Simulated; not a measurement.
This input for CsCl-type YbZn was spoiled on purpose:

```yaml
crystal:
  lattice:
    - [3.5874403842, 0.0, 0.0]
    - [0.0, 3.5874403842, 0.0]
    - [0.0, 0.0, 3.5874403842]
  atoms:
    - { symbol: Yb, position: [0.0, 0.0, 0.0] }
    - { symbol: Zn, position: [0.5, 0.5, 0.5] }
basis:
  ecutwfc: 420
  ecutrho_ratio: 4
kpoints:
  mp_grid: { grid: [10, 10, 10], kspacing: 0.3 }
hamiltonian:
  xc: pbe
scf:
  occupations: { method: gaussian, width: 0.05 }
  max_iter: 60
output:
  forces: true
  stress: true
```

Launched as:
```sh
dft run input.yaml --threads 2 --pin off --max-ram 2662MiB --backend cpu --events-out ev --progress --plain --runs-dir out
```

Problem. What is wrong with it?

Solution. Both a mesh and a spacing. Against the sound input: kpoints.mp_grid.kspacing: 0.3 (the cap on iterations is only a precaution).

What the program printed:

```
Error: invalid value for `kpoints.mp_grid.kspacing`: mutually exclusive with `grid` — set one or the other
```

The input was refused before any iteration. Run time: 0.06 s on 2 threads of Arm Neoverse V1, with other jobs on the host, peak memory 0.081 GiB. The run before the change (PBE, 420 eV, 10×10×10 mesh) gave:

| run | P (GPa) | gap on the mesh (eV) | cell moment (μB) | largest force component (eV/Å) |
| --- | --- | --- | --- | --- |
| sound | 0.0 | metal | – | 0.000 |

The start was a prototype's sites filled with these elements; the Crystallography Open Database holds the compound in this structure.

Of that run: Without a U the 4f levels of Yb lie too near the Fermi level, so their share of the states there, and what hangs on it, is overstated. Spin polarisation wasn't allowed in this run, so with an open shell this may not be the ground state.
